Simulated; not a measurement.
Method: DFT PBE, scalar-relativistic, plane waves, PAW. Settings: cutoff 420 eV, Γ-centred meshes spaced at most about 0.3 Å⁻¹, and about 0.25 Å⁻¹ or finer for metals (2π included), Gaussian smearing. No spin polarisation.

Temperature and zero-point effects are left out.

Two relaxed structures of Ti2SiTe2:

A.

```xyz
5
Lattice="3.6570 0.0000 0.0000 -1.8285 3.1671 0.0000 0.0000 0.0000 10.2186" Properties=species:S:1:pos:R:3 pbc="T T T"
Ti    0.0000    2.1114    1.4524
Ti    1.8285    1.0557    8.7663
Si    0.0000    0.0000    0.0000
Te    1.8285    1.0557    3.2461
Te    0.0000    2.1114    6.9725
```

B.

```xyz
5
Lattice="1.8379 1.0611 9.8322 -1.8379 1.0611 9.8322 0.0000 -2.1222 9.8322" Properties=species:S:1:pos:R:3 pbc="T T T"
Ti    0.0000    0.0000   11.2755
Ti    0.0000    0.0000   18.2211
Si    0.0000    0.0000    0.0000
Te    0.0000    0.0000   22.8830
Te    0.0000    0.0000    6.6137
```

Problem. Which is lower in energy, and by how much?

Solution. They are level within the accuracy (3 meV/atom apart, with B the lower in these runs). A has space group P-3m1 (No. 164), 23.7 Å³/atom and no gap on its mesh; B has space group R-3m (No. 166), 23.0 Å³/atom and no gap. In A, Ti is surrounded by 3 Si at 2.56 Å and 3 Te at 2.77 Å; Si is surrounded by 6 Ti at 2.56 Å; Te is surrounded by 3 Ti at 2.77 Å. In B, Ti is surrounded by 3 Si at 2.57 Å and 3 Te at 2.77 Å; Si is surrounded by 6 Ti at 2.57 Å; Te is surrounded by 3 Ti at 2.77 Å. Both come from invented guesses.

For metals, differences of a few meV/atom aren't resolved. Weakly bound directions are ill-defined at this level, which has no dispersion term (P-3m1, R-3m), and this can change margins and order among such cells. These runs have no spin–orbit coupling, which can matter for Te. Cells relaxed within their symmetry can be saddle points.
